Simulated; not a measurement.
Computed with DFT PBE, scalar-relativistic, plane waves, PAW. Settings: cutoff 420 eV, Γ-centred meshes spaced at most about 0.3 Å⁻¹, and about 0.25 Å⁻¹ or finer for metals (2π included), Gaussian smearing. Collinear spin in cells that started with moments and kept them past the coarse steps, no spin elsewhere.

Temperature and zero-point effects are left out. All come from trial cells, and lower structures may exist.

**Question.** Order these relaxed structures of NaMnAl by energy, lowest first, with the energy over the lowest of them.
A. Space group P6_3/mmc (No. 194), hexagonal, a = 4.743 Å, c = 5.728 Å. Na is surrounded by 5 Mn at 2.74–2.86 Å and 6 Al at 3.09 Å; around Mn lie 5 Na at 2.74–2.86 Å and 6 Al at 3.09 Å; around Al lie 2 Al at 2.86 Å, 6 Mn at 3.09 Å and 6 Na at 3.09 Å.
B. Space group P4/mmm (No. 123), tetragonal, a = 4.201 Å, c = 5.075 Å. Around Na lie 4 Al at 2.97 Å; Mn is surrounded by 2 Al at 2.54 Å; Al has 2 Mn at 2.54 Å and 4 Na at 2.97 Å.
C. Space group P-6m2 (No. 187), hexagonal, a = 4.817 Å, c = 2.721 Å. Na has 2 Na at 2.72 Å, 3 Al at 2.78 Å and 6 Mn at 3.10 Å; Mn has 2 Mn at 2.72 Å, 6 Na at 3.10 Å and 6 Al at 3.10 Å; around Al lie 2 Al at 2.72 Å, 3 Na at 2.78 Å and 6 Mn at 3.10 Å.
D. Space group P6_3/mmc (No. 194), hexagonal, a = 4.841 Å, c = 5.351 Å. Around Na lie 2 Na at 2.68 Å, 6 Al at 3.10 Å and 6 Mn at 3.10 Å; Mn has 5 Al at 2.68–2.80 Å and 6 Na at 3.10 Å; around Al lie 5 Mn at 2.68–2.80 Å and 6 Na at 3.10 Å.

**Answer.** D (0 meV/atom), C (80 meV/atom), A (199 meV/atom), B (603 meV/atom). Forms: D P6_3/mmc, moments up to 3.4 μB; C P-6m2, moments up to 3.7 μB; A P6_3/mmc, moments up to 3.9 μB; B P4/mmm, moments up to 4.0 μB. Counting all near atoms (those within 1.25 times the shortest distance at each site; a plus sign parts nearer from farther groups): D has Na 2+12, Mn 5+6, Al 5+6; C has Na 5+6, Mn 2+12, Al 5+6; A has Na 11, Mn 11, Al 14; B has Na 4, Mn 2, Al 2+4. Even the lowest lies +0.37 eV/atom against the elements.

The magnetic state reached may not be the lowest. Cells relaxed within their symmetry can be saddle points. Some types were kept out of the candidates beforehand, so the set may lack a known form.

Time and hardware: 4 of the runs behind this (PBE cell relaxation; inputs of 3 to 6 atoms) took 2.6 to 4.6 min of wall time each, on one thread of Arm Neoverse V1. Launch command: `dft run input.yaml --threads 1 --pin off --max-ram 2560MiB --backend cpu --events-out ev --progress --plain --runs-dir out`. The hosts were shared, and the program was a development build.
